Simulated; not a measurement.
The calculation used DFT PBE, scalar-relativistic, plane waves, PAW. All cells share a 420 eV cutoff and Γ-centred k meshes spaced about 0.3 Å⁻¹ or finer (0.25 for metals, 2π included). No spin polarisation.

Temperature and zero-point effects are left out.

Compare these two cells of Hf₃F₂, each relaxed at this level.

1.

```
Hf F
1.0
     3.21545    0.00000    0.00000
    -1.60772    2.78466    0.00000
     0.00000    0.00000   20.93663
Hf F
6 4
Direct
  0.66667 0.33333 0.86721
  0.33333 0.66667 0.13279
  0.33333 0.66667 0.36721
  0.66667 0.33333 0.63279
  0.00000 0.00000 0.75000
  0.00000 0.00000 0.25000
  0.33333 0.66667 0.93128
  0.66667 0.33333 0.06872
  0.66667 0.33333 0.43128
  0.33333 0.66667 0.56872
```

2.

```
Hf F
1.0
     3.20936    0.00000    0.00000
    -1.60468    2.77938    0.00000
     0.00000    0.00000   10.49545
Hf F
3 2
Direct
  0.33333 0.66667 0.23438
  0.66667 0.33333 0.76562
  0.00000 0.00000 0.00000
  0.66667 0.33333 0.36219
  0.33333 0.66667 0.63781
```

**Question.** Which form is favoured at zero pressure, and by what margin per atom?

**Answer.** They are level within the accuracy (4 meV/atom apart, with cell 2 the lower in these runs). Cell 1 has space group P6_3/mmc (No. 194), 18.7 Å³/atom and no gap on its mesh; cell 2 has space group P-3m1 (No. 164), 18.7 Å³/atom and no gap. Counting F atoms around Hf (those within 1.25 times the shortest such distance or 1.15 times the sum of covalent radii; the shortest distance is added where it is long for a bond; a slash parts the counts of unlike sites), cell 1 and cell 2 both have Hf 3/6 from 4.2 Å. Both come from trial cells of a structure search.

The k mesh leaves some 4 meV/atom of noise in the energy of each metallic cell. No dispersion correction is applied, so the spacing and binding between layers, chains or molecules are poorly described (P6_3/mmc, P-3m1), and this can change margins and order among such cells. These runs have no spin–orbit coupling, which can matter for Hf. With atoms moved at random, cell 2 came back. Cell 1 had no clear such test and can be a saddle point.

The two cells are best read as stacking variants of one metal-rich layered structure, and the calculation does not separate them in energy. In each, a triple layer of Hf is capped on both faces by F. The metal stacking within a slab is hcp-like in cell 1 and fcc-like in cell 2, while the F layers facing each other across the gap are staggered in both. The nearest surroundings are therefore almost unchanged, which probably explains the near-equal energies and volumes.

The F atoms bond only to the outer Hf. The 4.2 Å contact of the central Hf is not a bond, so that atom is held by its metal neighbours. Fluorine takes up only a small part of the Hf valence electrons, and the rest remain in Hf 5d-derived states that bind the slab, consistent with the absence of a gap. Whether either form would survive against disproportionation into Hf metal and HfF₄ is not tested by this comparison.

Wall-clock times, where recorded: PBE cell relaxation (2 runs, 5 to 10 atoms), 11 to 16 min each on one thread; PBE phonon run, 30 min on 3 threads. They ran on Intel Xeon at 2.5 GHz (Skylake/Cascade Lake). Launch command of the longest: `dft run input.yaml --threads 3 --pin off --max-ram 7680MiB --backend cpu --events-out ev --progress --plain --runs-dir out`. This isn't a like-for-like benchmark. The hosts were shared with other jobs. The program was a development build.
